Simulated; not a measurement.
**Pressure against volume in CuAu₃Se₃**

The cell was found from a structure generator's guess, not taken from experiment.

The calculation used an electronic-structure code, DFT PBE, scalar-relativistic, plane waves, PAW. The final run on the 7-atom cell used 420 eV, a Γ-centred 6×6×6 mesh, 0.10 eV smearing and no spin polarisation.

```cif
data_structure
_symmetry_space_group_name_H-M 'P 1'
_symmetry_Int_Tables_number 1
_cell_length_a 5.5607
_cell_length_b 5.5607
_cell_length_c 5.5607
_cell_angle_alpha 78.898
_cell_angle_beta 78.898
_cell_angle_gamma 78.898
_cell_volume 163.40
loop_
_atom_site_label
_atom_site_type_symbol
_atom_site_fract_x
_atom_site_fract_y
_atom_site_fract_z
_atom_site_occupancy
Cu1 Cu 0.00000 0.00000 0.00000 1
Se1 Se 0.50000 0.50000 0.50000 1
Se2 Se 0.79565 0.79565 0.79565 1
Se3 Se 0.20435 0.20435 0.20435 1
Au1 Au 0.50000 0.50000 0.00000 1
Au2 Au 0.00000 0.50000 0.50000 1
Au3 Au 0.50000 0.00000 0.50000 1
```

The cell was set to several volumes, with shape and atoms relaxed at each where symmetry leaves them free. Pressure is positive in compression, and energies count from the lowest row. No row has a gap on its mesh.

```tsv
row	V (Å³/atom)	P (GPa)	ΔE (meV/atom)
1	20.542	6.83	55.2
2	21.242	?	?
3	21.942	3.05	12.8
4	22.643	1.45	3.1
5	23.343	0.00	0.0
6	24.043	-1.30	2.9
7	24.743	-2.45	11.2
8	25.677	-3.77	29.4
```

Question: Find B = −V·ΔP/ΔV from rows 4 and 6 and from rows 1 and 3, and from the two its slope B′ and its value B0 at zero pressure.

Answer: Rows 4 and 6 give −(22.643 + 24.043)/2 × (-1.30 − (1.45))/(24.043 − 22.643) = 45.9 GPa at a mean pressure of 0.07 GPa. Rows 1 and 3 give −(20.542 + 21.942)/2 × (3.05 − (6.83))/(21.942 − 20.542) = 57.4 GPa at a mean pressure of 4.94 GPa. So B′ = (57.4 − 45.9)/(4.94 − (0.07)) = 2.36 and B0 = 45.9 − 2.36 × (0.07) = 45.7 GPa. A third-order Birch–Murnaghan fit to all the energies gives B0 = 45.4 GPa and B′ = 2.7.

Question: Estimate the pressure and energy of row 2.

Answer: From row 5, V0 = 23.343 × (1 + (0.00)/45.7) = 23.343 Å³/atom. Murnaghan's form P = (B0/B′)·[(V0/V)^B′ − 1] gives (45.7/2.36) × [(23.343/21.242)^2.36 − 1] = 4.83 GPa; the computed pressure is 4.84 GPa, so the estimate is off by -0.01 GPa. The work of compression from row 3, with the mean of the two pressures, gives ΔE = 12.8 + (4.83 + 3.05)/2 × (21.942 − 21.242)/160.2 × 1000 = 30.0 meV/atom (1 eV/Å³ = 160.2 GPa); the computed value is 29.9 meV/atom.

Spin–orbit coupling, which can matter for Au, is left out. No Hubbard U is applied to the 3d shell of Cu. All volumes keep the k mesh of the relaxed cell. Symmetry constrained the relaxation, so the result can be a saddle point.

Wall times with 7 atoms in the input, where recorded: PBE fixed-volume relaxation (7 runs), 3.2 to 5 min each; PBE cell relaxation (2 runs), 4.3 to 4.9 min each. They ran on one thread of Intel Xeon at 2.5 GHz (Skylake/Cascade Lake). Launch command: `dft run input.yaml --threads 1 --pin off --max-ram 2560MiB --backend cpu --events-out ev --progress --plain --runs-dir out`. This isn't a like-for-like benchmark. The hosts were shared, and the program was a development build.
